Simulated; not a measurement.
## YbSi₂ in the MoSi2-type structure

Computed with an electronic-structure code (plane waves, PAW, 420 eV cutoff): PBE, scalar-relativistic, no spin polarisation, 14×14×14 k-mesh, Gaussian smearing of 0.05 eV. The datasets are the program's generated set soft_2.

```
CELL_PARAMETERS angstrom
-1.67934 1.67934 5.02323
1.67934 -1.67934 5.02323
1.67934 1.67934 -5.02323
ATOMIC_POSITIONS crystal
Yb 0.00000 0.00000 0.00000
Si 0.29639 0.29639 0.00000
Si 0.70361 0.70361 0.00000
```

The structure was built from a prototype; whether the compound forms in it isn't claimed.

Cell and atoms are those of this level's equilibrium.

The cell has space group I4/mmm (read at 0.01 Å). In it the stress is 0.00, 0.00, 0.00, 0.00, 0.00, 0.00 GPa and the largest force component 0.000 eV/Å. Each change below starts from this cell, without further relaxation. Stress is in GPa, positive in compression, in the order xx, yy, zz, yz, xz, xy; energies are counted from the cell above and are free energies with the smearing's entropy, which match forces and stress in a metal.

**Question.** What happens when atom 1 (Yb) is moved by 0.20 Å along y?

**Answer.** The energy changes by 26.6 meV per cell, and the force on it along the shift is -0.276 eV/Å (−F/u = 1.38 eV/Å²). Stress: 0.47, 0.23, 0.21, 0.00, 0.00, 0.00.
```tsv
atom	Fx (eV/Å)	Fy	Fz
Yb1	0.000	-0.276	0.000
Si2	0.000	0.138	-0.073
Si3	0.000	0.138	0.073
```
In a harmonic crystal the energy would rise by −½F·u = ½ × 1.38 × 0.20² eV = 27.6 meV, close to the run's value; the rest is anharmonic or numerical.

**Question.** What happens when atom 1 (Yb) is moved by 0.20 Å along z?

**Answer.** The energy changes by 138.4 meV per cell, and the force on it along the shift is -1.416 eV/Å (−F/u = 7.08 eV/Å²). Stress: 0.59, 0.59, 2.51, 0.00, 0.00, 0.00.
| atom | Fx (eV/Å) | Fy | Fz |
| --- | --- | --- | --- |
| Yb1 | 0.000 | 0.000 | -1.416 |
| Si2 | 0.000 | 0.000 | 0.782 |
| Si3 | 0.000 | 0.000 | 0.635 |
In a harmonic crystal the energy would rise by −½F·u = ½ × 7.08 × 0.20² eV = 141.6 meV, which matches.

**Question.** What stress follows from an engineering strain of 1 % in yy, atoms carried along?

**Answer.** -0.54, -1.26, -0.34, 0.00, 0.00, 0.00 GPa; the energy changes by 2.3 meV per cell.
| atom | Fx (eV/Å) | Fy | Fz |
| --- | --- | --- | --- |
| Yb1 | 0.000 | 0.000 | 0.000 |
| Si2 | 0.000 | 0.000 | -0.032 |
| Si3 | 0.000 | 0.000 | 0.032 |
The change of the stress over the strain gives a clamped-atom stiffness of about 126 GPa for this component, a secant value that lies under the elastic constant in tension and over it in compression, by several per cent for each per cent of strain.
In a harmonic crystal the energy would rise by V(½Cε² − σ₀ε), with σ₀ the stress of the unstrained cell, = 2.2 meV, which matches.

**Question.** What stress follows from an engineering strain of 3 % in xx, atoms carried along?

**Answer.** -3.35, -1.64, -1.06, 0.00, 0.00, 0.00 GPa; the energy changes by 18.5 meV per cell.
| atom | Fx (eV/Å) | Fy | Fz |
| --- | --- | --- | --- |
| Yb1 | 0.000 | 0.000 | 0.000 |
| Si2 | 0.000 | 0.000 | -0.098 |
| Si3 | 0.000 | 0.000 | 0.098 |
The change of the stress over the strain gives a clamped-atom stiffness of about 112 GPa for this component, a secant value that lies under the elastic constant in tension and over it in compression, by several per cent for each per cent of strain.
In a harmonic crystal the energy would rise by V(½Cε² − σ₀ε), with σ₀ the stress of the unstrained cell, = 17.8 meV, close to the run's value; the rest has the sign of the anharmonic part, which a secant stiffness overstates.

**Question.** All atoms and the cell are disturbed at random:
```xyz
3
Lattice="-1.6635 1.6505 5.0142 1.6350 -1.7067 5.0234 1.6824 1.7255 -5.0330" Properties=species:S:1:pos:R:3 pbc="T T T"
Yb    0.0665    0.0064   -0.0197
Si   -0.1038   -0.0460    2.9550
Si    0.0087   -0.0166    7.1023
```
Give the energy change, the stress and the forces.

**Answer.** 59.4 meV per cell; stress 2.21, 2.01, 0.94, 0.53, 0.48, 0.52 GPa.
```
atom  Fx (eV/Å)      Fy      Fz
 Yb1     -0.120  -0.004   0.246
 Si2      0.568   0.256   0.219
 Si3     -0.448  -0.252  -0.465
```

**Question.** All atoms and the cell are disturbed at random:
```xyz
3
Lattice="-1.7560 1.6672 5.0857 1.6475 -1.6754 5.0522 1.7232 1.6426 -5.0885" Properties=species:S:1:pos:R:3 pbc="T T T"
Yb    0.0409   -0.0124    0.0414
Si   -0.0319   -0.0615    3.0774
Si   -0.1174    0.0657    7.0192
```
Give the energy change, the stress and the forces.

**Answer.** 112.8 meV per cell; stress 0.10, -0.35, -1.41, -0.17, 0.69, -0.56 GPa.
```tsv
atom	Fx (eV/Å)	Fy	Fz
Yb1	-0.155	0.060	-0.405
Si2	-0.022	0.252	-0.502
Si3	0.177	-0.312	0.907
```

Without a U the 4f levels of Yb lie too near the Fermi level, so their share of the states there, and what hangs on it, is overstated. These numbers lack spin–orbit coupling. Spin polarisation wasn't allowed in this run, so with an open shell this may not be the ground state.

Run times: 7 timed runs behind this (PBE single point; inputs of 3 atoms) took 14 to 88 s of wall time each (median 48 s), on 2 threads of Arm Neoverse V2. Launch command: `dft run input.yaml --threads 2 --pin off --max-ram 2662MiB --backend cpu --events-out ev --progress --plain --runs-dir out`. The hosts were shared, and the program was a development build.
